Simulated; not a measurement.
# O on Co(0001): change of the work function, part 2 of 4

Aim: the work function of Co(0001) at several coverages of O (fcc site), and the dipole that each adsorbate carries.

Plane-wave DFT, PBE, built-in PAW.

So far, work function, upper face (eV): step 2 (the clean slab) 4.93.

## 3. The covered slab, k-mesh 4×4×1, coverage 0.111 ML

System of this step: O/Co(0001). The cell holds 37 atoms: 36 Co and 1 O. Cell: a = 7.530 Å, b = 7.530 Å, c = 25.372 Å, α = 90.0°, β = 90.0°, γ = 60.0°. Vacuum lies along c.

The clean slab as it ended is repeated in the plane and the adsorbate is set on one face; the cell's size fixes the coverage, and the k-mesh shrinks with it to keep the sampling density about even. Adsorbate and upper layers relax, since the dipole depends on the height.

input.yaml reads:

```yaml
crystal:
  lattice:
    - [7.53, 0.0, 0.0]
    - [3.765, 6.5211712905, 0.0]
    - [0.0, 0.0, 25.3721262003]
  atoms:
    - { symbol: Co, position: [0.2222222222, 0.2222222222, 0.3547199761], spin: 1.82 }
    - { symbol: Co, position: [0.0, 0.0, 0.4349501462], spin: 1.76 }
    - { symbol: Co, position: [0.2222222222, 0.2222222222, 0.5155664531], spin: 1.74 }
    - { symbol: Co, position: [0.0, 0.0, 0.5922420915], spin: 1.79 }
    - { symbol: Co, position: [0.2222222222, 0.5555555556, 0.3547199761], spin: 1.82 }
    - { symbol: Co, position: [0.0, 0.3333333333, 0.4349501462], spin: 1.76 }
    - { symbol: Co, position: [0.2222222222, 0.5555555556, 0.5155664531], spin: 1.74 }
    - { symbol: Co, position: [0.0, 0.3333333333, 0.5922420915], spin: 1.79 }
    - { symbol: Co, position: [0.2222222222, 0.8888888889, 0.3547199761], spin: 1.82 }
    - { symbol: Co, position: [0.0, 0.6666666667, 0.4349501462], spin: 1.76 }
    - { symbol: Co, position: [0.2222222222, 0.8888888889, 0.5155664531], spin: 1.74 }
    - { symbol: Co, position: [0.0, 0.6666666667, 0.5922420915], spin: 1.79 }
    - { symbol: Co, position: [0.5555555556, 0.2222222222, 0.3547199761], spin: 1.82 }
    - { symbol: Co, position: [0.3333333333, 0.0, 0.4349501462], spin: 1.76 }
    - { symbol: Co, position: [0.5555555556, 0.2222222222, 0.5155664531], spin: 1.74 }
    - { symbol: Co, position: [0.3333333333, 0.0, 0.5922420915], spin: 1.79 }
    - { symbol: Co, position: [0.5555555556, 0.5555555556, 0.3547199761], spin: 1.82 }
    - { symbol: Co, position: [0.3333333333, 0.3333333333, 0.4349501462], spin: 1.76 }
    - { symbol: Co, position: [0.5555555556, 0.5555555556, 0.5155664531], spin: 1.74 }
    - { symbol: Co, position: [0.3333333333, 0.3333333333, 0.5922420915], spin: 1.79 }
    - { symbol: Co, position: [0.5555555556, 0.8888888889, 0.3547199761], spin: 1.82 }
    - { symbol: Co, position: [0.3333333333, 0.6666666667, 0.4349501462], spin: 1.76 }
    - { symbol: Co, position: [0.5555555556, 0.8888888889, 0.5155664531], spin: 1.74 }
    - { symbol: Co, position: [0.3333333333, 0.6666666667, 0.5922420915], spin: 1.79 }
    - { symbol: Co, position: [0.8888888889, 0.2222222222, 0.3547199761], spin: 1.82 }
    - { symbol: Co, position: [0.6666666667, 0.0, 0.4349501462], spin: 1.76 }
    - { symbol: Co, position: [0.8888888889, 0.2222222222, 0.5155664531], spin: 1.74 }
    - { symbol: Co, position: [0.6666666667, 0.0, 0.5922420915], spin: 1.79 }
    - { symbol: Co, position: [0.8888888889, 0.5555555556, 0.3547199761], spin: 1.82 }
    - { symbol: Co, position: [0.6666666667, 0.3333333333, 0.4349501462], spin: 1.76 }
    - { symbol: Co, position: [0.8888888889, 0.5555555556, 0.5155664531], spin: 1.74 }
    - { symbol: Co, position: [0.6666666667, 0.3333333333, 0.5922420915], spin: 1.79 }
    - { symbol: Co, position: [0.8888888889, 0.8888888889, 0.3547199761], spin: 1.82 }
    - { symbol: Co, position: [0.6666666667, 0.6666666667, 0.4349501462], spin: 1.76 }
    - { symbol: Co, position: [0.8888888889, 0.8888888889, 0.5155664531], spin: 1.74 }
    - { symbol: Co, position: [0.6666666667, 0.6666666667, 0.5922420915], spin: 1.79 }
    - { symbol: O, position: [0.1111111111, 0.1111111111, 0.6452800239] }
magnetization:
  spin_polarized: true
kpoints:
  mp_grid: { grid: [4, 4, 1] }
hamiltonian:
  xc: pbe
scf:
  occupations: { method: fermi_dirac, width: 0.1 }
  convergence: { dr2_threshold: 1.0e-08 }
efield:
  axis: 3
  dipole_correction: true
  ramp_position: 0.97
  ramp_width: 0.06
relax:
  f_tol: 0.02
  max_steps: 60
  constraints:
    - { sites: [0, 1, 4, 5, 8, 9, 12, 13, 16, 17, 20, 21, 24, 25, 28, 29, 32, 33] }
output:
  write_potential: true
  write_density: true
  volumetric_format: npy
```

Started as:

```sh
> dft run input.yaml --threads 4 --pin off --max-ram 16384MiB --backend cpu --events-out ev --progress --plain --runs-dir out
```

Numbers of over 12 decimals in the logs are rounded to 6 here.

Log:

```text
[...]
Crystal: 37 atoms, lattice volume = 1245.884 Å³
Basis set: ecut = 420 eV, 24421 PW (Γ), exchange–correlation on 108×108×360 points (8 copies of the dense FFT grid, shifted against one another)
Bands: 410, of which v1, the nominal top of the filled ones, is band 309 counted from 1 (308 counted from 0)
Symmetry: 6 space group operations
k-points: 4 of 16 (time reversal used)
[...]
Starting moments: Σ|m| = 63.99 μB on 36 of 37 sites
[...]
SCF iter   1: F=—  HF=-185080.937244 eV  |F-HF|=—  |Δ(HF+E_count)|=         —  Δρ=4.91e-2 (↑1.43e-2 ↓4.91e-2)  dr2=5.27e1  dr2_m=5.60e0  M=63.293 μB ∫|m|=65.295 μB  β_m=1.00  ethr=3.10e-3  p=-0.000 e·Å  D=-1.47e-6 V/Å  ΔV_dip=0.00 eV  dr2_dipole=6.03e-1  V_vac-E_F(+/−)=7.46/7.46 eV  ⟨swp⟩=8.5  Hψ=16030  notcnv=0  defer=318
[...]
SCF iter  17: F=-185095.874610 eV  HF=-185095.874610 eV  |F-HF|=2.01e-9  |Δ(HF+E_count)|=  9.02e-10  Δρ=4.39e-7 (↑2.64e-7 ↓4.39e-7)  dr2=4.47e-9  dr2_m=2.09e-10  M=61.795 μB ∫|m|=67.512 μB  ethr=1.18e-12  p=-0.097 e·Å  D=-1.42e-2 V/Å  ΔV_dip=0.36 eV  dr2_dipole=3.46e-10  V_vac-E_F(+/−)=5.36/5.00 eV  ⟨swp⟩=6.8  Hψ=20699  notcnv=0
SCF 1 converged in 17 iterations: F = -185095.874610 eV  dr2 = 4.47e-9
[...]
relax step   1: F+E_penalty+E_count = -185095.87461003 eV  Δ(F+E_penalty+E_count) = +0.000e0 eV  max|allowed force component| = 2.184e0 eV/Å  Δτ_max = 0.0000 Å  (17 SCF iters, accepted)
[...]
SCF iter  13: F=-185096.042206 eV  HF=-185096.042206 eV  |F-HF|=1.89e-9  |Δ(HF+E_count)|=   1.30e-8  Δρ=5.35e-7 (↑1.30e-7 ↓5.35e-7)  dr2=5.43e-9  dr2_m=6.96e-10  M=61.754 μB ∫|m|=67.461 μB  ethr=1.00e-12  p=-0.080 e·Å  D=-1.16e-2 V/Å  ΔV_dip=0.29 eV  dr2_dipole=2.02e-10  V_vac-E_F(+/−)=5.29/5.00 eV  ⟨swp⟩=6.5  Hψ=18416  notcnv=0
SCF 2 converged in 13 iterations: F = -185096.042206 eV  dr2 = 5.43e-9
[...]
relax step   2: F+E_penalty+E_count = -185096.04220575 eV  Δ(F+E_penalty+E_count) = -1.676e-1 eV  max|allowed force component| = 1.548e0 eV/Å  Δτ_max = 0.0459 Å  (13 SCF iters, accepted)
SCF iter   1: F=—  HF=-185096.191019 eV  |F-HF|=—  |Δ(HF+E_count)|=         —  Δρ=3.62e-3 (↑3.02e-3 ↓3.62e-3)  dr2=3.11e-1  dr2_m=8.68e-2  M=61.578 μB ∫|m|=67.245 μB  β_m=1.00  ethr=3.51e-4  p=-0.080 e·Å  D=-1.16e-2 V/Å  ΔV_dip=0.29 eV  dr2_dipole=7.70e-2  V_vac-E_F(+/−)=5.27/4.98 eV  ⟨swp⟩=5.5  Hψ=8195  notcnv=0  defer=415
[...]
SCF iter  13: F=-185096.196151 eV  HF=-185096.196151 eV  |F-HF|=9.60e-10  |Δ(HF+E_count)|=   2.06e-8  Δρ=3.94e-7 (↑2.09e-7 ↓3.94e-7)  dr2=3.56e-9  dr2_m=2.96e-10  M=61.592 μB ∫|m|=67.272 μB  ethr=1.00e-12  p=-0.040 e·Å  D=-5.79e-3 V/Å  ΔV_dip=0.15 eV  dr2_dipole=1.37e-12  V_vac-E_F(+/−)=5.14/4.99 eV  ⟨swp⟩=6.1  Hψ=18939  notcnv=0
SCF 3 converged in 13 iterations: F = -185096.196151 eV  dr2 = 3.56e-9
[...]
relax step   3: F+E_penalty+E_count = -185096.19615109 eV  Δ(F+E_penalty+E_count) = -1.539e-1 eV  max|allowed force component| = 2.593e-1 eV/Å  Δτ_max = 0.0922 Å  (13 SCF iters, accepted)
[...]
relax step   4: F+E_penalty+E_count = -185096.20026754 eV  Δ(F+E_penalty+E_count) = -4.116e-3 eV  max|allowed force component| = 3.835e-2 eV/Å  Δτ_max = 0.0119 Å  (13 SCF iters, accepted)
SCF iter   1: F=—  HF=-185096.201114 eV  |F-HF|=—  |Δ(HF+E_count)|=         —  Δρ=1.56e-4 (↑1.40e-4 ↓1.56e-4)  dr2=5.16e-4  dr2_m=1.71e-4  M=61.657 μB ∫|m|=67.348 μB  β_m=1.00  ethr=1.72e-6  p=-0.045 e·Å  D=-6.49e-3 V/Å  ΔV_dip=0.16 eV  dr2_dipole=8.61e-5  V_vac-E_F(+/−)=5.16/4.99 eV  ⟨swp⟩=2.4  Hψ=5308  notcnv=0  defer=412
[...]
SCF iter  12: F=-185096.200501 eV  HF=-185096.200501 eV  |F-HF|=3.61e-9  |Δ(HF+E_count)|=   1.05e-9  Δρ=5.98e-7 (↑7.94e-8 ↓5.98e-7)  dr2=6.95e-9  dr2_m=1.03e-9  M=61.653 μB ∫|m|=67.344 μB  ethr=1.00e-12  p=-0.044 e·Å  D=-6.35e-3 V/Å  ΔV_dip=0.16 eV  dr2_dipole=7.50e-10  V_vac-E_F(+/−)=5.16/4.99 eV  ⟨swp⟩=6.4  Hψ=16276  notcnv=0
SCF 5 converged in 12 iterations: F = -185096.200501 eV  dr2 = 6.95e-9
relax step   5: F+E_penalty+E_count = -185096.20050092 eV  Δ(F+E_penalty+E_count) = -2.334e-4 eV  max|allowed force component| = 1.747e-3 eV/Å  Δτ_max = 0.0046 Å  (12 SCF iters, accepted)
NSCF: frozen V_eff on 4 k-points
[...]
SCF converged after 12 iterations
Magnetization: 61.6535 μB (339.8267 up, 278.1733 down)
Absolute magnetization: 67.3621 μB (∫|ρ↑−ρ↓|, with the PAW one-centre terms)
[...]
Per-site moments (μB) at R_I (Å): [(1.826910, 1.030734), (1.767263, 1.029038), (1.801723, 0.992151), (1.530106, 0.766462), (1.825930, 1.030734), (1.767263, 1.029038), (1.724990, 0.995182), (1.530106, 0.766462), (1.826910, 1.030734), (1.758827, 1.023362), (1.801723, 0.992151), (1.817300, 0.996128), (1.825930, 1.030734), (1.767263, 1.029038), (1.724990, 0.995182), (1.530106, 0.766462), (1.825930, 1.030734), (1.760687,  [...]
Free energy (F): -185096.200501 eV
[...]
Internal energy: -185094.934296 eV  (E = F + TS)
E sigma→0 (E₀):  -185095.567399 eV
Entropy (-TS):   -1.266205 eV (-34.222 meV/atom)
Fermi energy:    2.555161 eV
Dipole field:    D = -0.006338 V/Å  (p = -0.043637 e·Å, saw-weighted, corrected)
Work function:   Φ+ = 5.1559 eV   Φ− = 4.9951 eV
[...]
--- Forces (eV/Å), atoms counted from 1 ---
  atom   1  Co    -0.00044073    -0.00025446     0.48069708
  atom   2  Co     0.00267810     0.00154620    -0.43059528
  atom   3  Co     0.00059206     0.00034183     0.00026266
  atom   4  Co     0.00084045     0.00048523     0.00115228
  atom   5  Co     0.00453329    -0.00261729     0.45624746
  atom   6  Co    -0.00000000    -0.00309241    -0.43059528
  atom   7  Co    -0.00061053     0.00035249    -0.00033642
  atom   8  Co     0.00000000    -0.00097047     0.00115228
  atom   9  Co     0.00000000     0.00050891     0.48069708
  atom  10  Co    -0.03475501     0.02006582    -0.49512122
  atom  11  Co     0.00000000    -0.00068365     0.00026266
  atom  12  Co    -0.00040355     0.00023299    -0.00011664
  atom  13  Co     0.00000000     0.00523459     0.45624746
  atom  14  Co    -0.00267810     0.00154620    -0.43059528
  atom  15  Co     0.00000000    -0.00070498    -0.00033642
  atom  16  Co    -0.00084045     0.00048523     0.00115228
  atom  17  Co    -0.00453329    -0.00261729     0.45624746
  atom  18  Co    -0.05369839    -0.03100278    -0.49298234
  atom  19  Co     0.00061053     0.00035249    -0.00033642
  atom  20  Co    -0.00098234    -0.00056716     0.00045114
  atom  21  Co    -0.00696331     0.00402027     0.48242634
  atom  22  Co    -0.00000000     0.06200556    -0.49298234
  atom  23  Co     0.00009919    -0.00005727    -0.00174679
  atom  24  Co    -0.00000000     0.00113431     0.00045114
  atom  25  Co     0.00044073    -0.00025446     0.48069708
  atom  26  Co     0.00000000    -0.04013163    -0.49512122
  atom  27  Co    -0.00059206     0.00034183     0.00026266
  atom  28  Co     0.00000000    -0.00046598    -0.00011664
  atom  29  Co     0.00000000    -0.00804054     0.48242634
  atom  30  Co     0.05369839    -0.03100278    -0.49298234
  atom  31  Co    -0.00000000     0.00011453    -0.00174679
  atom  32  Co     0.00098234    -0.00056716     0.00045114
  atom  33  Co     0.00696331     0.00402027     0.48242634
  atom  34  Co     0.03475501     0.02006582    -0.49512122
  atom  35  Co    -0.00009919    -0.00005727    -0.00174679
  atom  36  Co     0.00040355     0.00023299    -0.00011664
  atom  37  O     -0.00000000    -0.00000000    -0.00105671
  max |Σ_I F_I| component: 4.19e-5 eV/Å
--- Band table (eV; the first three rows and the last of 8) ---
  k-point 0 ↑: bands = [... 305 lower, 1.3684, 1.3684, 1.3693, 1.3829, 1.3829, 1.4057, 1.4057, 1.4116, ... 97 higher]
  k-point 1 ↑: bands = [... 305 lower, 1.3761, 1.3873, 1.3995, 1.4096, 1.4129, 1.4428, 1.4611, 1.4779, ... 97 higher]
  k-point 2 ↑: bands = [... 305 lower, 1.4068, 1.4265, 1.4360, 1.4634, 1.4674, 1.4776, 1.4848, 1.5029, ... 97 higher]
  k-point 3 ↓: bands = [... 305 lower, 3.3728, 3.3908, 3.4118, 3.4239, 3.4415, 3.4540, 3.4684, 3.4816, ... 97 higher]
--- Relaxed structure (5 steps of the walk, 5 accepted, 0 SCFs on fresh bases) ---
  F+E_penalty+E_count = -185096.20050092 eV   max|allowed force component| = 1.747e-3 eV/Å
  atoms:
    - { symbol: Co, position: [0.222222, 0.222222, 0.3547199761] }
    - { symbol: Co, position: [1.1111101403313757e-11, 1.1111101403313758e-11, 0.434950] }
    - { symbol: Co, position: [0.221755, 0.221755, 0.516295] }
    - { symbol: Co, position: [-0.00260947, -0.00260947, 0.596013] }
    - { symbol: Co, position: [0.222222, 0.555556, 0.3547199761] }
    - { symbol: Co, position: [1.1111084274872951e-11, 0.333333, 0.434950] }
    - { symbol: Co, position: [0.221741, 0.555796, 0.514403] }
    - { symbol: Co, position: [-0.00260947, 0.338552, 0.596013] }
    - { symbol: Co, position: [0.222222, 0.888889, 0.3547199761] }
    - { symbol: Co, position: [-2.2222279572048365e-11, 0.666667, 0.434950] }
    - { symbol: Co, position: [0.221755, 0.889823, 0.516295] }
    - { symbol: Co, position: [-0.000537672, 0.666936, 0.591238] }
    - { symbol: Co, position: [0.555556, 0.222222, 0.3547199761] }
    - { symbol: Co, position: [0.333333, 1.1111101403313758e-11, 0.434950] }
    - { symbol: Co, position: [0.555796, 0.221741, 0.514403] }
    - { symbol: Co, position: [0.338552, -0.00260947, 0.596013] }
    - { symbol: Co, position: [0.555556, 0.555556, 0.3547199761] }
    - { symbol: Co, position: [0.333333, 0.333333, 0.434950] }
    - { symbol: Co, position: [0.555796, 0.555796, 0.514403] }
    - { symbol: Co, position: [0.335715, 0.335715, 0.590826] }
    - { symbol: Co, position: [0.555556, 0.888889, 0.3547199761] }
    - { symbol: Co, position: [0.333333, 0.666667, 0.434950] }
    - { symbol: Co, position: [0.554738, 0.889298, 0.515131] }
    - { symbol: Co, position: [0.335715, 0.661903, 0.590826] }
    - { symbol: Co, position: [0.888889, 0.222222, 0.3547199761] }
    - { symbol: Co, position: [0.666667, -2.2222234688031943e-11, 0.434950] }
    - { symbol: Co, position: [0.889823, 0.221755, 0.516295] }
    - { symbol: Co, position: [0.666936, -0.000537672, 0.591238] }
    - { symbol: Co, position: [0.888889, 0.555556, 0.3547199761] }
    - { symbol: Co, position: [0.666667, 0.333333, 0.434950] }
    - { symbol: Co, position: [0.889298, 0.554738, 0.515131] }
    - { symbol: Co, position: [0.661903, 0.335715, 0.590826] }
    - { symbol: Co, position: [0.888889, 0.888889, 0.3547199761] }
    - { symbol: Co, position: [0.666667, 0.666667, 0.434950] }
    - { symbol: Co, position: [0.889298, 0.889298, 0.515131] }
    - { symbol: Co, position: [0.666936, 0.666936, 0.591238] }
    - { symbol: O, position: [0.111111, 0.111111, 0.640126] }
```

Elapsed: 43 min, on 4 threads of Arm Neoverse N1, shared host; peak memory 10 GiB.

Step by step:

```
step  energy less that of the first step (eV)  largest force component (eV/Å)
   1                                   0.0000                          2.1836
   2                                  -0.1676                          1.5483
   3                                  -0.3215                          0.2593
   4                                  -0.3257                          0.0383
   5                                  -0.3259                          0.0017
```

Forces are held to the 6 operations that the run works with; a distortion that breaks them can't arise in this run.

The atoms that moved most (Å):

```
atom      dx      dy      dz  length
 O37   0.000   0.000  -0.131   0.131
 Co4  -0.029  -0.017   0.096   0.102
 Co8   0.000   0.034   0.096   0.102
Co16   0.029  -0.017   0.096   0.102
Co24   0.000  -0.031  -0.036   0.047
Co32  -0.027   0.016  -0.036   0.047
Co20   0.027   0.016  -0.036   0.047
Co19   0.003   0.002  -0.030   0.030
```

The relaxed structure:

```cif
data_structure
_symmetry_space_group_name_H-M 'P 1'
_symmetry_Int_Tables_number 1
_cell_length_a 7.5300
_cell_length_b 7.5300
_cell_length_c 25.3721
_cell_angle_alpha 90.000
_cell_angle_beta 90.000
_cell_angle_gamma 60.000
_cell_volume 1245.88
loop_
_atom_site_label
_atom_site_type_symbol
_atom_site_fract_x
_atom_site_fract_y
_atom_site_fract_z
_atom_site_occupancy
Co1 Co 0.22222 0.22222 0.35472 1
Co2 Co 0.00000 0.00000 0.43495 1
Co3 Co 0.22176 0.22176 0.51630 1
Co4 Co 0.99739 0.99739 0.59601 1
Co5 Co 0.22222 0.55556 0.35472 1
Co6 Co 0.00000 0.33333 0.43495 1
Co7 Co 0.22174 0.55580 0.51440 1
Co8 Co 0.99739 0.33855 0.59601 1
Co9 Co 0.22222 0.88889 0.35472 1
Co10 Co 0.00000 0.66667 0.43495 1
Co11 Co 0.22176 0.88982 0.51630 1
Co12 Co 0.99946 0.66694 0.59124 1
Co13 Co 0.55556 0.22222 0.35472 1
Co14 Co 0.33333 0.00000 0.43495 1
Co15 Co 0.55580 0.22174 0.51440 1
Co16 Co 0.33855 0.99739 0.59601 1
Co17 Co 0.55556 0.55556 0.35472 1
Co18 Co 0.33333 0.33333 0.43495 1
Co19 Co 0.55580 0.55580 0.51440 1
Co20 Co 0.33572 0.33572 0.59083 1
Co21 Co 0.55556 0.88889 0.35472 1
Co22 Co 0.33333 0.66667 0.43495 1
Co23 Co 0.55474 0.88930 0.51513 1
Co24 Co 0.33572 0.66190 0.59083 1
Co25 Co 0.88889 0.22222 0.35472 1
Co26 Co 0.66667 0.00000 0.43495 1
Co27 Co 0.88982 0.22176 0.51630 1
Co28 Co 0.66694 0.99946 0.59124 1
Co29 Co 0.88889 0.55556 0.35472 1
Co30 Co 0.66667 0.33333 0.43495 1
Co31 Co 0.88930 0.55474 0.51513 1
Co32 Co 0.66190 0.33572 0.59083 1
Co33 Co 0.88889 0.88889 0.35472 1
Co34 Co 0.66667 0.66667 0.43495 1
Co35 Co 0.88930 0.88930 0.51513 1
Co36 Co 0.66694 0.66694 0.59124 1
O37 O 0.11111 0.11111 0.64013 1
```

Numbers from this step:

```
energy at zero smearing        : -185095.5674 eV
total moment                   : 61.65 μB
work function, upper face      : 5.156 eV
work function, lower face      : 4.995 eV
dipole along the normal        : -0.04364 e·Å
step between the vacuum levels : 0.1608 eV
```

Running mean over 2.03561 Å of the planar mean; the ramp of the sawtooth is left out. The electron's electrostatic potential energy less the Fermi level by z:

```
z (Å)  electron's electrostatic potential energy less the Fermi level (eV)
  3.5                                                                 4.99
  4.0                                                                 4.99
  4.5                                                                 4.99
  5.0                                                                 4.99
  5.5                                                                 4.98
  6.0                                                                 4.93
  6.5                                                                 4.77
  7.0                                                                 4.20
  7.5                                                                 1.92
  8.0                                                                -3.46
  8.5                                                                -8.56
  9.0                                                                -10.3
  9.5                                                                -10.5
 10.0                                                                -10.5
 10.5                                                                -10.5
 11.0                                                                -10.6
 11.5                                                                -10.6
 12.0                                                                -10.5
 12.5                                                                -10.6
 13.0                                                                -10.6
 13.5                                                                -11.0
 14.0                                                                -11.4
 14.5                                                                -11.1
 15.0                                                                -10.7
 15.5                                                                -9.36
 16.0                                                                -4.54
 16.5                                                                 1.03
 17.0                                                                 3.74
 17.5                                                                 4.73
 18.0                                                                 5.07
 18.5                                                                 5.14
 19.0                                                                 5.15
 19.5                                                                 5.15
 20.0                                                                 5.16
 20.5                                                                 5.16
 21.0                                                                 5.16
 21.5                                                                 5.16
 22.0                                                                 5.16
```

Site moment by element, in μB:

```
element  atoms  mean  spread (r.m.s.)  least  largest
     Co     36  1.77             0.08   1.53     1.83
      O      1  0.13             0.00   0.13     0.13
```

The atoms farthest from the mean of their element:

```
atom          x, y, z (Å)  site moment (μB)
Co16   2.54, -0.02, 15.12              1.53
 Co8    1.26, 2.21, 15.12              1.53
 Co4  -0.03, -0.02, 15.12              1.53
Co33    10.04, 5.80, 9.00              1.83
Co21     7.53, 5.80, 9.00              1.83
Co29     8.79, 3.62, 9.00              1.83
 Co1     2.51, 1.45, 9.00              1.83
Co25     7.53, 1.45, 9.00              1.83
```

The relaxation took 5 steps and lowered the energy by 0.33 eV; the largest force on the free atoms ends at 0.0017 eV/Å.

The covered face has 5.16 eV, +0.23 eV against the clean one; the bare back face has moved by +0.01 eV, a measure of how thin the slab is.

(Continued in part 3 of 4.)

[Logs are printed without paths, hosts, clocks, repeated set-up lines and the standing remarks that a program may print on its own settings, such as how far it seeks lower states.]

[Hosts, paths, dates, database ids (printed as entryN), source tags and the programs' standing remarks are cut or masked in the printed files.]

[Maps of the electrostatic potential energy from the program leave out the sawtooth potential of an applied field or a dipole correction, so their vacuum need not be flat; planar profiles and work functions include it.]
